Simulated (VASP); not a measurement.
A run of VASP 6.6.1 is set up as follows.

File INCAR:

```
SYSTEM = N
ALGO = Normal ; EDIFF = 1E-7
EDIFFG = -0.005 ; ENCUT = 500
GGA = PS ; IBRION = 2
ISIF = 2 ; ISMEAR = 0
ISYM = 0 ; LASPH = .TRUE.
LCHARG = .FALSE. ; LREAL = .FALSE.
LWAVE = .FALSE. ; NELM = 100
NSW = 90 ; PREC = Accurate
SIGMA = 0.02
```

File KPOINTS:

```
k-points
0
G
  1 1 1
  0 0 0
```

POSCAR

```
N
1.0
   10.0000000000      0.0000000000      0.0000000000
    0.0000000000     10.5000000000      0.0000000000
    0.0000000000      0.0000000000     11.0000000000
N
2
Direct
    0.5000000000      0.5000000000      0.4500000000
    0.5000000000      0.5000000000      0.5500000000
```

Potentials or basis: VASP PAW PBE potentials, release 64 (N).

The run is started by

```sh
$ cat potpaw_PBE.64/N/POTCAR > POTCAR
$ mpirun -np 1 vasp_std > vasp.out
```

(1) Estimate the energy gained by relaxing.

(2) Predict the gap between the frontier levels.

## Answers

(1) 5.6 meV/atom.

(2) 8.04 eV.

Caveat: the standard files for N, O and F lose accuracy on very short bonds.

Run time: the PBEsol relaxation behind this (2 atoms in its input) took 3.2 min on one MPI rank of Intel Xeon 6975P-C (Granite Rapids). The host was shared, so the time is rough.
